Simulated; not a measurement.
This guess for AlAs₅ is about to be relaxed.

```xyz
6
Lattice="4.7449 0.0000 0.0000 -2.3724 4.1092 0.0000 0.0000 0.0000 6.7262" Properties=species:S:1:pos:R:3 pbc="T T T"
Al    0.0000    0.0000    0.0000
As    0.0000    2.7394    2.0257
As    2.3724    1.3697    4.7005
As    0.0000    2.7394    5.9320
As    2.3724    1.3697    0.7942
As    0.0000    0.0000    3.3631
```

Computed with DFT PBE, scalar-relativistic, plane waves, PAW. Cutoff 420 eV, Gaussian smearing, Γ-centred meshes. Cell and atoms relax first on a coarse mesh, the cell is then made exact in the group found at 0.06 to 0.08 Å, and last on a converged mesh; the steps can't lower the symmetry of their start. No spin polarisation.

A guess keeps its type if space group and coordination stay and the shape of the cell changes little (axis ratios within about 15 %, angles within 6°); the volume may change.

Problem. Will the relaxed cell still be of the starting type?

Solution. It doesn't keep its type. The symmetry goes from P-3m1 (No. 164) to P6/mmm (No. 191). The volume per atom shrinks by 11.2 %, from 21.9 to 19.4 Å³. The shortest distance goes from 2.82 Å (As–As) to 2.67 Å (Al–As and As–As). Counting neighbours within 15 % of an atom's shortest distance, the start has Al 6, As 7/8/10 and the end Al 8, As 8. In detail, at the end Al has 2 As at 2.67 Å and 6 As at 2.90 Å; As on a site of symmetry -6m2 has 2 As at 2.67 Å and 6 As at 2.90 Å; around As on a second site of symmetry -6m2 lie 2 As at 2.67 Å, 3 Al at 2.90 Å and 3 As at 2.90 Å; 1 more site not described.

```cif
data_structure
_symmetry_space_group_name_H-M 'P 1'
_symmetry_Int_Tables_number 1
_cell_length_a 5.0189
_cell_length_b 5.0189
_cell_length_c 5.3384
_cell_angle_alpha 90.000
_cell_angle_beta 90.000
_cell_angle_gamma 120.000
_cell_volume 116.46
loop_
_atom_site_label
_atom_site_type_symbol
_atom_site_fract_x
_atom_site_fract_y
_atom_site_fract_z
_atom_site_occupancy
Al1 Al 0.00000 0.00000 0.00000 1
As1 As 0.33333 0.66667 0.50000 1
As2 As 0.66667 0.33333 0.50000 1
As3 As 0.33333 0.66667 0.00000 1
As4 As 0.66667 0.33333 0.00000 1
As5 As 0.00000 0.00000 0.50000 1
```

Formation energies are uncorrected and refer to the elements' standard structures at the same level.

Problem. At what energy does it end?

Solution. +0.16 eV/atom. A positive value: parting into the elements would lower its energy.

The last run used a 6×6×6 mesh for its 6-atom cell and Gaussian smearing of 0.10 eV. The reference form of As is held partly by dispersion forces, which this level lacks. A structure relaxed within its symmetry needn't be a true minimum. Another cell of the same search, in P-3m1, lies 241 meV/atom lower, so this cell isn't the stable form at this level.

In counts of neighbours, a slash parts the counts of unlike sites.

Time and hardware: 3 of the runs behind this (PBE cell relaxation; inputs of 6 to 12 atoms) took 51 to 94 s of wall time each, on 1 to 4 threads of AMD EPYC 7R43 (Zen 3). Launch command of the longest: `dft run input.yaml --threads 4 --pin off --max-ram 10240MiB --backend cpu --events-out ev --progress --plain --runs-dir out`. The hosts were shared, so the times are rough. The program was a development build.
